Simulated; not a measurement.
# Notes on KH2I3O

```
CELL_PARAMETERS angstrom
4.63170 0.00163 0.00374
0.00353 10.00656 0.01364
0.32350 0.01185 8.47952
ATOMIC_POSITIONS crystal
H 0.38370 0.79332 0.37189
H 0.88801 0.20639 0.87233
H 0.37851 0.64955 0.33785
H 0.87756 0.35111 0.83934
I 0.38682 0.03209 0.00063
I 0.88403 0.96766 0.50055
O 0.39769 0.73267 0.29053
O 0.89350 0.26732 0.79168
I 0.93441 0.45495 0.40564
I 0.42862 0.54732 0.90494
K 0.90927 0.76338 0.11889
K 0.40395 0.23594 0.61986
I 0.16665 0.24329 0.20055
I 0.66299 0.75506 0.70047
```

Level: r2SCAN, no spin polarisation; 500 eV; 4×2×2 (shifted by 0, 0.5, 0.5 steps) mesh; fermi-dirac occupations (width 0.0697 eV); the program, fixed geometry.

- Electronic structure: The gap on the k mesh is 2.36 eV; the mesh may miss the band edges, so the true gap of this level can be smaller.
- Forces: The largest is on O8: 3.03 eV/Å, components (0.16, 0.35, -3.00). It makes 145° with the line to a nearest neighbour, H2 at 0.91 Å, pointing away from it.
- Stress: The pressure is 2.0 GPa (compression positive), so with the atoms held at these fractions the cell would first expand; the forces are large, so a full relaxation may end otherwise. The principal stresses 0.3, 2.3, 3.4 GPa differ, so its shape would change too.
- Charges: Bader charges in e: K +0.86, H +0.60, I -0.42 to -0.01, O -1.25. In the mean K gives up most and O takes most.

Origin: a strained cell with displaced atoms, so it need not be a known compound. Caveats: an odd or shifted mesh can miss the band edges, so this level's true gap may be smaller; no spin-orbit coupling, which can shift this gap by tenths of an eV; atoms or cell far from equilibrium.

Cost: the run behind this (14 atoms in its input) took 7.2 min of wall time on 2 threads (processor not recorded). Launch command: `dft run input.yaml --threads 2 --pin off --max-ram 2560MiB --backend cpu --events-out ev --progress --plain --runs-dir out`. The program was a development build.
